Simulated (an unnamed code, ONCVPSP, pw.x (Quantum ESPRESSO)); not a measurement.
pw.x on fcc Al: one setting changed

Potential: optimised norm-conserving Vanderbilt (ONCV), ONCVPSP 4.0.1.1 (patched build), PBE; core [Ne], reference 3s2; waves: 3s: rc 1.90 bohr, ncon 5, nbas 9, qcut 4.4 1/bohr, 2 projectors, debl 2.9 Ha; p scattering state at 0.29 Ha: rc 2.05 bohr, ncon 4, nbas 8, qcut 4.8 1/bohr, 2 projectors, debl 1.7 Ha; d scattering state at 0.4 Ha: rc 2.05 bohr, ncon 3, nbas 6, qcut 4.7 1/bohr, 2 projectors, debl 3.6 Ha; local part: polynomial inside 1.60 bohr (lpopt 5, dvloc0 0 Ha); core correction: polynomial model core, fcfact 0.25. In the p channel the program set the typed energies aside and used 0.050, 1.750 Ha.

The reference run (k-mesh 14³, cutoffs 50/200 Ry, Fermi–Dirac 0.01 Ry, mixing_beta 0.4, conv_thr 1e-9, no spin) gives -1.07 GPa at 16.527 Å³/atom, where all-electron LAPW gives -0.17 GPa. This run, with its own iteration cap, changes electron_maxstep to 2, a wrong or extreme entry chosen on purpose.

```
&control
  calculation='scf', prefix='x', pseudo_dir='./', outdir='./tmp', tstress=.true., disk_io='none'
/
&system
  ibrav=0, nat=1, ntyp=1, ecutwfc=50, ecutrho=200, nbnd=8,
  occupations='smearing', smearing='fd', degauss=0.01
/
&electrons
  conv_thr=1e-09, mixing_beta=0.4, electron_maxstep=2
/
ATOMIC_SPECIES
Al 1.0 Al.UPF
CELL_PARAMETERS angstrom
  0.00000000 2.02172157 2.02172157
  2.02172157 0.00000000 2.02172157
  2.02172157 2.02172157 0.00000000
ATOMIC_POSITIONS crystal
Al 0.0000 0.0000 0.0000
K_POINTS automatic
14 14 14 0 0 0
```

```bash
pw.x < Al.scf.in > Al.scf.out
```

How does the run end?

It does not reach self-consistency within its iteration cap.

```
Message from routine setup:
     using ibrav=0 with symmetry is DISCOURAGED, use correct ibrav instead
     lattice parameter (alat)  =       5.4030  a.u.
     unit-cell volume          =     111.5297 (a.u.)^3
     number of electrons       =         3.00
     number of Kohn-Sham states=            8
     kinetic-energy cutoff     =      50.0000  Ry
     charge density cutoff     =     200.0000  Ry
     scf convergence threshold =      1.0E-09
     Exchange-correlation= PBE
     number of k points=   104  Fermi-Dirac smearing, width (Ry)=  0.0100
     iteration #  1     ecut=    50.00 Ry     beta= 0.40
     total energy              =      -5.36797890 Ry
     estimated scf accuracy    <       0.02928923 Ry
     iteration #  2     ecut=    50.00 Ry     beta= 0.40
     total energy              =      -5.36560033 Ry
     estimated scf accuracy    <       0.01007443 Ry
     convergence NOT achieved after   2 iterations: stopping
     Message from routine punch:
     Nothing written, as per user request (disk_io='none')
```

The run took about 2.7 s on one core of a shared host (Neoverse-V1, 32 threads, 247 GiB, load 10).

The version of Quantum ESPRESSO was 7.5.
